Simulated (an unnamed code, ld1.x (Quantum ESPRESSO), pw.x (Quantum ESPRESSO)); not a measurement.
**From atom to crystal: TM potential for Rb**

rubidium (Rb), norm-conserving Troullier–Martins (Kleinman–Bylander form), made with ld1.x (Quantum ESPRESSO) 7.5 (PBEsol, scalar-relativistic). Core [Kr], reference 5s1 5p0. Waves: 5s (bound): rc 4.20 bohr; 5p (bound, empty): rc 3.50 bohr; 4d channel at -0.11 Ry: rc 3.60 bohr. Local part: all-electron potential smoothed inside 3.60 bohr (lloc = -1). Core correction: a·sin(br)/r model core inside 2.00 bohr.

Atomic tests: cutoffs needed: 6 Ry and 6 Ry (the cutoffs (Ry, on a coarse ladder) from which the occupation-weighted sum of valence levels, in a spherical-Bessel basis at the reference potential, stays within 10 and 1 mRy of its value at 400 Ry); ghost test: no extra level below or beside the all-electron valence levels (s, p, d, f tested) (spherical-Bessel basis up to 400 Ry, 20 bohr box); largest excitation error: -6.6 meV (all-electron minus pseudo) for 5s0 5p1, out of 2 test configurations.

Crystal test: fcc Rb in pw.x 7.5, no spin, 8³ k-points, Fermi–Dirac smearing 0.01 Ry, cutoffs 50/200 Ry. The reference is all-electron LAPW (unnamed code) with the same functional, mesh and smearing; V0 and B0 come from Birch–Murnaghan fits to the pressures at five volumes. Errors are pseudo minus all-electron; Δ is the rms difference of the E(V) curves that follow from these fits, minima aligned, over ±6 % about the mean V0. Mesh and smearing are coarse, so the numbers serve the comparison and aren't converged zero-temperature values; the lattice is a test structure that the element need not adopt.

| V (Å³/atom) | P all-electron (GPa) | P pseudo (GPa) |
| --- | --- | --- |
| 82.839 | 0.16 | 0.09 |
| 85.019 | 0.07 | 0.01 |
| 87.199 | -0.00 | -0.06 |
| 89.379 | -0.07 | -0.13 |
| 91.559 | -0.13 | -0.19 |

All-electron: a0 = 7.037 Å (V0 = 87.11 Å³/atom), B0 = 2.8 GPa.

Pseudopotential: mean pressure error (GPa): -0.06; a0 (Å): 6.987; a0 error (%): -0.70; B0 error (%): +6.1; Δ (meV/atom): 1.2. This is a poor potential for the solid. The logarithmic derivative shows an extra or strongly shifted pseudo pole above the reference energy (s near 0.16 Ry, p near 1.86 Ry).

Task: At the middle volume, how do free energy and pressure move when the wave cutoff is lowered (ecutrho kept at four times it)?

Result:

| cutoff (Ry) | shift of F (meV/atom) | shift of P (GPa) |
| --- | --- | --- |
| 22 | +0.7 | -0.01 |
| 30 | +0.2 | +0.00 |
| 40 | +0.1 | +0.00 |

The run at the middle volume (29 k-points, 6 iterations) took about 9.8 s on one core of a shared host (Neoverse-V2, 64 threads, 251 GiB, load 38).
